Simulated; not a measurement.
# TiAs (P4/mmm): a series of runs

One crystal, TiAs, is run at these levels: PBE; tasks: single point.

All numbers are computed with an electronic-structure code; they aren't measurements. Logs are shortened: lines on timing, memory, paths and dates and some standing lists are left out, and cuts for length are marked.

### Step 1. The crystal as given

Symmetry: P4/mmm, No. 123, tetragonal system. Conventional cell: a = 3.586 Å, b = 3.586 Å, c = 2.809 Å, α = 90.00°, β = 90.00°, γ = 90.00°. Ti (site symmetry 4/mmm) is surrounded by 4 As at 2.54 Å and 2 Ti at 2.81 Å. As (site symmetry 4/mmm) is surrounded by 4 Ti at 2.54 Å and 2 As at 2.81 Å.

The cell was built by a generator and needn't be a form met in nature.

### Step 2. Single point, PBE

The input, input.yaml:

```yaml
crystal:
  lattice:
    - [3.58633, 0.0, 0.0]
    - [0.0, 3.58633, 0.0]
    - [0.0, 0.0, 2.80932]
  atoms:
    - { symbol: Ti, position: [0.0, 0.0, 0.0] }
    - { symbol: As, position: [0.5, 0.5, 0.0] }
hamiltonian:
  xc: pbe
  pseudopotentials: { kind: paw }
kpoints:
  mp_grid: { grid: [8, 8, 9] }
scf:
  occupations: { method: gaussian, width: 0.017 }
output:
  forces: true
  stress: true
  eigenvalues: true
```

Potentials or basis: built-in PAW.

Launch:

```console
dft run input.yaml --threads 2 --pin off --max-ram 5632MiB --backend cpu --events-out ev --progress --plain --runs-dir out
```

Standard output:

```text
Warning: RAYON_NUM_THREADS=2 ignored (pool sized by the plan → 2); use --threads N
Engine: dft, aarch64-unknown-linux-gnu
Pseudopotentials: kind: paw
Pseudopotential: Ti, paw, valence charge 12, recommended cutoff 420 eV (normal), Ti.paw
Pseudopotential: As, paw, valence charge 15, recommended cutoff 420 eV (normal), As.paw
Functional definition: PBE
  parameter kappa = 0.804
  parameter beta = 0.06672455060314922
  exchange = pbe_x(kappa = kappa, mu = beta*pi^2/3)
  correlation = pbe_c(beta = beta)
Crystal: 2 atoms, lattice volume = 36.133 Å³
Basis set: ecut = 420 eV, 717 PW (Γ), exchange–correlation on 48×48×40 points (8 copies of the dense FFT grid, shifted against one another)
Bands: 18, of which v1, the nominal top of the filled ones, is band 14 counted from 1 (13 counted from 0)
Symmetry: 16 space group operations
Space group: P4/mmm (ITA 123), of the structure as read, at distance tolerance 3.3e-5 Å
k-points: 75 of 576
Non-local potential: Ti, projectors of the file, l = 0: 3, l = 1: 2, l = 2: 3, l = 3: 1
Non-local potential: As, projectors of the file, l = 0: 2, l = 1: 2, l = 2: 3, l = 3: 1
PAW form: soft (Blöchl's): semilocal exchange-correlation on the pseudo side does not see the compensation charge
PAW one-centre angular grid: Ti, 590 points (default); XC on 64 Gauss nodes
PAW one-centre angular grid: As, 590 points (default); XC on 64 Gauss nodes
Initial density: superposition of atomic densities (neutral atoms: chi_scale 0, normalization atom), corrected by the library's trained network
Initial wavefunctions: pseudopotential atomic-orbital guess
Functional: x = pbe(κ = 0.804, μ = 0.2195149727645171), c = pbe(β = 0.06672455060314922)
SCF iter   1: F=—  HF=-7356.244146 eV  |F-HF|=—  |Δ(HF+E_count)|=         —  Δρ=4.50e-3  dr2=6.61e-3  ethr=1.77e-3  ⟨swp⟩=5.9  Hψ=5799  notcnv=0
preconditioner: auto → Kerker (q_TF=auto, 2.599 Å⁻¹)  [metal: Δε(μ)=0.012 eV  Ē_g=6.551 eV  σ=0.017 eV  W_gap=0.39  n_scr=10 (ndim 8)  ℏωp=18.5 eV  f_vac=0.000  D(μ)=3.50/eV (n_scr^D=46)]
SCF iter   2: F=—  HF=-7356.243463 eV  |F-HF|=—  |Δ(HF+E_count)|=   6.83e-4  Δρ=2.61e-3  dr2=2.53e-3  ethr=2.45e-5  ⟨swp⟩=2.3  Hψ=2571  notcnv=0  defer=31
SCF iter   3: F=—  HF=-7356.243275 eV  |F-HF|=—  |Δ(HF+E_count)|=   1.88e-4  Δρ=6.44e-4  dr2=2.66e-4  ethr=9.38e-6  ⟨swp⟩=2.0  Hψ=2496  notcnv=0  defer=31
SCF iter   4: F=—  HF=-7356.243107 eV  |F-HF|=—  |Δ(HF+E_count)|=   1.68e-4  Δρ=2.66e-4  dr2=2.27e-5  ethr=9.87e-7  ⟨swp⟩=2.0  Hψ=2217  notcnv=0  defer=31
SCF iter   5: F=—  HF=-7356.243180 eV  |F-HF|=—  |Δ(HF+E_count)|=   7.33e-5  Δρ=5.18e-5  dr2=6.29e-7  ethr=8.39e-8  ⟨swp⟩=2.0  Hψ=2254  notcnv=0  defer=31
SCF iter   6: F=-7356.243180 eV  HF=-7356.243180 eV  |F-HF|=9.77e-9  |Δ(HF+E_count)|=   3.90e-7  Δρ=1.40e-5  dr2=6.69e-8  ethr=3.70e-10  ⟨swp⟩=6.2  Hψ=6051  notcnv=0
SCF 1 converged in 6 iterations: F = -7356.243180 eV  dr2 = 6.69e-8
SCF converged after 6 iterations
Free energy (F): -7356.243180 eV
Harris-Foulkes:  -7356.243180 eV  (|F-HF|=9.77e-9)
Internal energy: -7356.242562 eV  (E = F + TS)
E sigma→0 (E₀):  -7356.242871 eV
Entropy (-TS):   -0.000617 eV (-0.309 meV/atom)
Fermi energy:    13.196369 eV
--- Per-component energies (eV) ---
  E_band       = -357.888940
  E_kinetic    = 378.451375
  E_local      = -2397.515205  (includes V_loc(G=0)·N_el)
  E_nonlocal   = -661.334454
  E_hartree    = 1232.387478
  E_xc         = -177.902054
  E_vxc        = -202.859743  (∫ρ·V_xc dr)
  E_paw        = -2883.222919  (= ΣΔE_a)
  E_vpaw       = 60.601288  (= ΣTr[D̂ρ^β])
  E_aug_tail   = 0.000144  (compensation charges beyond the density's cutoff)
  E_ewald      = -2847.106926
  E_smearing   = -0.000617  (= −TS)
  E_closure    = 0.000000  (closes the sum)
  Σ components = -7356.243180   (vs F -7356.243180, Δ=0.00e0)
--- Forces (eV/Å), atoms counted from 1 ---
  atom   1  Ti    -0.00000000     0.00000000     0.00000000
  atom   2  As     0.00000000    -0.00000000     0.00000000
  max |Σ_I F_I| component: 1.97e-31 eV/Å
--- Stress (GPa, compression-positive) ---
        4.168138       0.000000       0.000000
        0.000000       4.168138       0.000000
        0.000000       0.000000       6.512403
  P = ⅓ Tr σ = 4.9496 GPa (49.496 kbar)
--- Band table (eV; the first three rows and the last of 75) ---
  k-point 0: bands = ["-43.9651", "-22.6448", "-22.5459", "-22.5459", "-22.4615", "-22.4373", "-20.3136", "-20.3136", "-19.8694", "-0.1801", "11.4513", "11.5572", "11.7999", "11.7999", "13.4329", "15.2957", "15.2957", "16.5903"]
  k-point 1: bands = ["-43.9581", "-22.6371", "-22.5483", "-22.5483", "-22.4613", "-22.4371", "-20.3075", "-20.3075", "-19.9266", "0.0267", "11.5620", "11.6779", "11.9335", "11.9335", "13.4778", "15.0891", "15.0891", "15.8164"]
  k-point 2: bands = ["-43.9405", "-22.6175", "-22.5543", "-22.5543", "-22.4607", "-22.4364", "-20.2922", "-20.2922", "-20.0699", "0.6263", "11.1159", "11.8608", "12.2912", "12.2912", "13.5939", "14.6229", "14.6229", "14.6393"]
  k-point 74: bands = ["-43.9009", "-22.5787", "-22.5672", "-22.5672", "-22.4588", "-22.4266", "-20.3203", "-20.3087", "-20.3087", "3.5908", "9.3339", "10.7360", "10.7360", "11.8520", "11.8520", "14.9811", "15.2081", "16.0332"]
```

It took 1.1 s on 2 threads of Arm Neoverse V2, shared host; peak memory 0.34 GiB.

Results:

```yaml
Free_energy: -7356.2432 eV
Pressure: 4.9 GPa
Band_gap_on_the_k_mesh: none (metal or under the smearing width)
```

Stress tensor (GPa, compression positive):
```
4.17 0.00 0.00
0.00 4.17 0.00
0.00 0.00 6.51
```

### Step 3. Single point, PBE

input.yaml: that of step 2 with these lines changed.

```diff
@@ -14,3 +14,3 @@
 scf:
-  occupations: { method: gaussian, width: 0.017 }
+  occupations: { method: gaussian, width: 0.018 }
 output:
```

Potentials or basis: built-in PAW.

Launch:

```console
dft run input.yaml --threads 2 --pin off --max-ram 5632MiB --backend cpu --events-out ev --progress --plain --runs-dir out
```

Wall time 1.1 s (2 threads of Arm Neoverse V2, shared host); peak memory 0.34 GiB.

It converged, with:

```
Free energy            : -7356.2432 eV
Pressure               : 5.0 GPa
Band gap on the k mesh : none (metal or under the smearing width)
```

Stress tensor (GPa, compression positive):
```
4.17 0.00 0.00
0.00 4.17 0.00
0.00 0.00 6.52
```

Levels at points of the mesh, in eV from the Fermi level:
```tsv
k point	band 10	band 11	band 12	band 13	band 14	band 15	band 16	band 17
(0.00, 0.00, 0.00)	-13.38	-1.75	-1.64	-1.40	-1.40	0.24	2.10	2.10
(0.00, -0.50, 0.00)	-12.19	-6.53	-3.42	-1.30	1.20	1.31	2.15	4.22
(-0.50, -0.50, 0.00)	-12.01	-4.75	-4.75	-1.45	1.56	1.78	1.78	1.93
```

### Step 4. Single point, PBE

input.yaml: that of step 3 with these lines changed.

```diff
@@ -14,3 +14,3 @@
 scf:
-  occupations: { method: gaussian, width: 0.018 }
+  occupations: { method: gaussian, width: 0.019 }
 output:
```

Launch:

```console
dft run input.yaml --threads 2 --pin off --max-ram 5632MiB --backend cpu --events-out ev --progress --plain --runs-dir out
```

Wall time 1.1 s (2 threads of Arm Neoverse V2, shared host); peak memory 0.34 GiB.

It converged, with:

* Free energy: -7356.2433 eV
* Pressure: 5.0 GPa
* Band gap on the k mesh: none (metal or under the smearing width)

Stress tensor (GPa, compression positive):
```
4.17 0.00 0.00
0.00 4.17 0.00
0.00 0.00 6.53
```

Levels at points of the mesh, in eV from the Fermi level:
| k point | band 9 | band 10 | band 11 | band 12 | band 13 | band 14 | band 15 | band 16 | band 17 | band 18 |
| --- | --- | --- | --- | --- | --- | --- | --- | --- | --- | --- |
| (0.00, 0.00, 0.00) | -33.07 | -13.38 | -1.74 | -1.64 | -1.40 | -1.40 | 0.24 | 2.10 | 2.10 | 3.39 |
| (0.00, -0.50, 0.00) | -33.06 | -12.19 | -6.53 | -3.42 | -1.30 | 1.20 | 1.31 | 2.15 | 4.22 | 5.28 |
| (-0.50, -0.50, 0.00) | -33.06 | -12.01 | -4.75 | -4.75 | -1.45 | 1.56 | 1.78 | 1.78 | 1.93 | 2.08 |

### Step 5. Single point, PBE

input.yaml: that of step 4 with these lines changed.

```diff
@@ -14,3 +14,3 @@
 scf:
-  occupations: { method: gaussian, width: 0.019 }
+  occupations: { method: gaussian, width: 0.02 }
 output:
@@ -19 +19,5 @@
   eigenvalues: true
+  write_density: true
+  write_potential: true
+  elf: true
+  volumetric_format: npy
```

Launch:

```console
dft run input.yaml --threads 2 --pin off --max-ram 5632MiB --backend cpu --events-out ev --progress --plain --runs-dir out
```

Wall time 1.5 s (2 threads of Arm Neoverse V2, shared host); peak memory 0.34 GiB.

Results (log left out):

| Quantity | Value |
| --- | --- |
| Free energy | -7356.2433 eV |
| Pressure | 5.0 GPa |
| Band gap on the k mesh | none (metal or under the smearing width) |

Stress tensor (GPa, compression positive):
```
4.17 0.00 0.00
0.00 4.17 0.00
0.00 0.00 6.53
```

Levels at points of the mesh, in eV from the Fermi level:
```csv
k point,band 9,band 10,band 11,band 12,band 13,band 14,band 15,band 16,band 17,band 18
"(0.00, 0.00, 0.00)",-33.07,-13.38,-1.74,-1.64,-1.40,-1.40,0.24,2.10,2.10,3.39
"(0.00, -0.50, 0.00)",-33.06,-12.19,-6.53,-3.42,-1.30,1.20,1.31,2.15,4.22,5.28
"(-0.50, -0.50, 0.00)",-33.06,-12.01,-4.75,-4.75,-1.45,1.56,1.78,1.78,1.94,2.08
```

### Step 6. Overview

| smearing | gap on the mesh (eV) | pressure (GPa) |
| --- | --- | --- |
| gaussian 0.017 eV | none | 4.9 |
| gaussian 0.018 eV | none | 5.0 |
| gaussian 0.019 eV | none | 5.0 |
| gaussian 0.02 eV | none | 5.0 |

Alike in all rows: task single point; level PBE; potentials or basis built-in PAW; no spin polarisation; cell as given; k mesh 8 × 8 × 9; cutoff (eV) 420.

Every run on the cell as given and a fine mesh finds a metal.

Absolute energies hang on the potentials; compare differences alone.
